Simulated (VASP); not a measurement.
# MoP, core levels, initial state: which settings are enough?

MoP, slab, 8 atoms in the cell. LDA, core levels, initial state; PAW potentials Mo_sv, P (LDA set). VASP 6.6.1.

Wanted: core level below the reference within 0.02 eV.

POSCAR:
```
MoP
1.0
    3.1910000000      0.0000000000      0.0000000000
    0.0000000000      3.2230000535      0.0000000000
    0.0000000000      0.0000000000     24.3039997422
Mo P
4 4
Direct
    0.0000000000      0.5000000000      0.3085911817
    0.0000000000      0.0000000000      0.4234364727
    0.0000000000      0.5000000000      0.5382817637
    0.0000000000      0.0000000000      0.6531270547
    0.5000000000      0.0000000000      0.3468729453
    0.5000000000      0.5000000000      0.4617182363
    0.5000000000      0.0000000000      0.5765635273
    0.5000000000      0.5000000000      0.6914088183
```

The series start from ENCUT (eV): 400; k mesh: 17 × 17 × 1; EDIFF (eV): 1e-7; ALGO: Normal. Each series keeps the choices made before it, and each single choice may use up half of a tolerance.

## ENCUT (eV)

| ENCUT (eV) | Core level below the reference, largest deviation (eV) | SCF iterations | Time (s) |
|---|---|---|---|
| 250 | 0.056 | 34 | 138 |
| 350 | 0.023 | 34 | 275 |
| 400 | 0.011 | 35 | 406 |
| 450 | 0.004 | 34 | 413 |
| 550 | 0.002 | 33 | 592 |
| 650 (reference) | 0.000 | 34 | 774 |

Chosen: 450, the loosest value from which every tighter one stays within half of the tolerance.

## k mesh

| k mesh | Core level below the reference, largest deviation (eV) | SCF iterations |
|---|---|---|
| 8 × 8 × 1 | 0.126 | 35 |
| 10 × 10 × 1 | 0.041 | 35 |
| 12 × 12 × 1 | 0.022 | 34 |
| 15 × 14 × 1 | 0.020 | 34 |
| 17 × 17 × 1 | 0.023 | 34 |
| 20 × 20 × 1 | 0.011 | 33 |
| 24 × 23 × 1 (reference) | 0.000 | 35 |

Chosen: 24 × 23 × 1; the next looser run is off by more than half of the tolerance, so convergence isn't shown beyond this value.

## EDIFF (eV)

| EDIFF (eV) | Core level below the reference, largest deviation (eV) | SCF iterations | Time (s) |
|---|---|---|---|
| 0.0001 | 0.011 | 19 | 443 |
| 1e-5 | 0.002 | 27 | 585 |
| 1e-6 | 0.000 | 32 | 622 |
| 1e-7 | 0.000 | 35 | 635 |
| 1e-8 (reference) | 0.000 | 37 | 788 |

Chosen: 1e-5.

## All choices together

| Input | Core level below the reference, largest deviation (eV) | Time (s) |
|---|---|---|
| defaults, on a 15 × 14 × 1 mesh (naive) | 0.052 | 60 |
| chosen settings | 0.005 | 585 |
| reference settings throughout | 0.000 | 1690 |

The chosen settings stay within the tolerance of the reference run, but the reference itself isn't shown to be converged in: k mesh.

Values of the reference run: Core level below the reference: 217.8, 218.1, 218, 218.1, 118.9, 119.2, 119.2, 118.5 eV below the Fermi level.

## The input

INCAR:
```
GGA = CA
PREC = Accurate
ENCUT = 450
EDIFF = 1E-5
LREAL = False
LASPH = True
ALGO = Normal
NELM = 120
LWAVE = False
LCHARG = False
ISMEAR = 0
SIGMA = 0.02
ICORELEVEL = 1
KPAR = 4
```

KPOINTS:
```
Automatic mesh
0
Gamma
  24 23 1
  0 0 0
```

Commands:
```
cat potpaw_LDA.64/Mo_sv/POTCAR potpaw_LDA.64/P/POTCAR > POTCAR
mpirun -np 4 vasp_std > vasp.out
```

Limits: Levels are depths of Mo 3d, P 2p below the Fermi level; the slab has unlike faces and no dipole correction, so a field in it shifts levels from layer to layer.

The chosen input took VASP 6.6.1 585 s on 4 cores (Intel Xeon Platinum 8259CL @ 2.50GHz (Skylake/Cascade Lake)), a shared host.

## An input that fails: cutoff far too low

It runs to its end, but against the unchanged starting input it is off by 4.192 eV in the core level below the reference.

Changes against the starting input:
```
- ENCUT = 400
+ ENCUT = 150
```
